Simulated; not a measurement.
# As2O5 (C2) at 2 levels of theory

One geometry, relaxed with PBE; plane waves with PAW potentials, scalar-relativistic. No spin polarisation. Gaps are the least over mesh and band path; pressure is positive in compression.

```yaml
crystal:
  lattice:
    - [4.42095, -2.26050, 0.00796]
    - [4.42095, 2.26050, 0.00796]
    - [-1.73760, 0.00000, 4.26518]
  atoms:
    - { symbol: As, position: [0.69370, 0.71243, 0.20612] }
    - { symbol: As, position: [0.28757, 0.30630, 0.79388] }
    - { symbol: O, position: [0.55986, 0.07972, 0.48219] }
    - { symbol: O, position: [0.92028, 0.44014, 0.51781] }
    - { symbol: O, position: [0.36857, 0.94706, 0.87825] }
    - { symbol: O, position: [0.05294, 0.63143, 0.12175] }
    - { symbol: O, position: [0.61776, 0.38224, 0.00000] }
```

| level | cutoff (eV) | k mesh | gap (eV) | pressure (GPa) |
| --- | --- | --- | --- | --- |
| PBE | 420 | 8×8×6 | 1.39 | 0.0 |

What comes out on the same cell with LDA?

```tsv
level	cutoff (eV)	k mesh	gap (eV)	pressure (GPa)
LDA	420	8×8×6	1.28	-9.7
```

The structure comes from a generated guess; another structure or a mixture of phases may lie lower.

Wall-clock times with 7 atoms in the input, where recorded: LDA single point, 3.8 min; PBE cell relaxation, 4 min; PBE single point, 4.3 min. They ran on one thread of Arm Neoverse V2. This isn't a like-for-like benchmark. The hosts were shared with other jobs. The program was a development build.
